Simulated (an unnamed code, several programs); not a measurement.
GaBAs2 as one 4-atom ordering (P-4m2) on the zincblende lattice, relaxed with r2SCAN in the unnamed code (plane waves, PAW): it is tetragonal, P-4m2 (No. 115); a = 3.662 Å, c = 5.355 Å in the conventional setting, 17.95 Å³ an atom. Around B lie 4 As at 2.16 Å; around As lie 2 B at 2.16 Å and 2 Ga at 2.39 Å; around Ga lie 4 As at 2.39 Å. The cell was then scaled with its shape and fractional coordinates held, which makes it stiffer than a relaxed compression. No spin polarisation and no zero-point or thermal motion; the cell was built from a prototype and may be hypothetical.

```
V (Å³/atom)  E (meV/atom)
     16.871         22.17
     17.410          5.24
     17.948          0.00
     19.025         17.88
```

Question: Pass a cubic E = c₀ + c₁u + c₂u² + c₃u³, with u = V − 17.813 Å³, through these points.

Answer: c₀ = 0.31, c₁ = -4.698, c₂ = 17.980, c₃ = -1.7690 (meV and Å³).

Question: Where is the minimum, and what bulk modulus follows?

Answer: dE/du = 0 at u = +0.133, so V₀ = 17.95 Å³. B = V₀ d²E/dV² = 17.95 × (2c₂ + 6c₃u) = 17.95 × 34.546 = 620 meV/Å³, and 1 meV/Å³ is 0.16022 GPa: 99 GPa. A third-order Birch-Murnaghan fit to all five points gives 17.95 Å³ and 98 GPa.

Question: Predict the energy and the pressure at the withheld volume, 18.486 Å³.

Answer: With u = +0.673: E ≈ 4.75 meV and P = −dE/dV ≈ -2.74 GPa. The run gives 4.71 meV and, from its stress, -2.73 GPa.

Time and hardware: 5 of the runs behind this (r2SCAN single point; inputs of 4 atoms) took 6 to 6.4 s of wall time each (median 6.3 s), on 2 threads of Arm Neoverse V2. Launch command: `dft run input.yaml --threads 2 --pin off --max-ram 2764MiB --backend cpu --events-out ev --progress --plain --runs-dir out`. The hosts were shared with other jobs. The unnamed code was a development build.
